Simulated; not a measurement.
Theory: DFT PBE, scalar-relativistic, plane waves, PAW. The final run on the 12-atom cell used 420 eV, a Γ-centred 12×12×2 mesh, 0.02 eV smearing and collinear spin.

Energies over the elements count from the elements' standard structures at the same level, with no fitted energy shifts.

Q: Suggest a trial structure for a hexagonal narrow-gap semiconductor with formula MgNi2S3, with a gap near 0.3 eV, a formation energy near −0.58 eV/atom and a density near 4.36 g/cm³, in a cell of 12 atoms.

A: MgNi2S3, space group P6_3/mmc (No. 194). Mg is surrounded by 6 S at 2.59 Å and 2 Ni at 2.84 Å; Ni is surrounded by 6 S at 2.41–2.43 Å, 1 Ni at 2.62 Å and 1 Mg at 2.84 Å; around S on a site of symmetry 3m lie 3 Ni at 2.41 Å and 3 Mg at 2.59 Å; S on a site of symmetry -6m2 is surrounded by 6 Ni at 2.43 Å.

Space group P6_3/mmc (No. 194). a = 3.549 Å, b = 3.549 Å, c = 16.618 Å, α = 90.00°, β = 90.00°, γ = 120.00°
```tsv
atom	site	symmetry	x	y	z
Mg	2a	-3m.	0.0000	0.0000	0.5000
Ni	4e	3m.	0.0000	0.0000	0.8289
S	4f	3m.	0.3333	0.6667	0.9047
S	2c	-6m2	0.3333	0.6667	0.2500
```

- Volume per atom: 15.11 Å³
- Density: 4.36 g/cm³
- Energy over the elements: −0.579 eV/atom
- Gap on the 12×12×2 mesh of the 12-atom cell: 0.28 eV
- Net moment per atom: 0.00 μB
- Moment by site: Ni -0.9 (×2), 0.9 (×2); S -0.1 (×2), 0.1 (×2) μB

It was reached by relaxing an invented guess, and it needn't be the stable form of this composition. Other answers may fit too; this one was computed.

Kohn–Sham gaps at this level usually fall short of measured ones. No Hubbard U is applied to the 3d shell of Ni. The reference form of S is held partly by dispersion forces, which this level lacks. The magnetic state reached may not be the lowest. Small gaps are read on the mesh alone, and bands can cross between its points. A structure relaxed within its symmetry needn't be a true minimum. Site moments count only spheres around the atoms; the net moment includes the space between them.

Wall times with 12 atoms in the input, where recorded: PBE single point, 31 s; PBE cell relaxation (2 runs), 2.1 to 8.8 min each. They ran on one thread of Arm Neoverse V2. Launch command: `dft run input.yaml --threads 1 --pin off --max-ram 2560MiB --backend cpu --events-out ev --progress --plain --runs-dir out`. The times give a sense of scale, and aren't a controlled comparison. The hosts were shared with other jobs. The program was a development build.
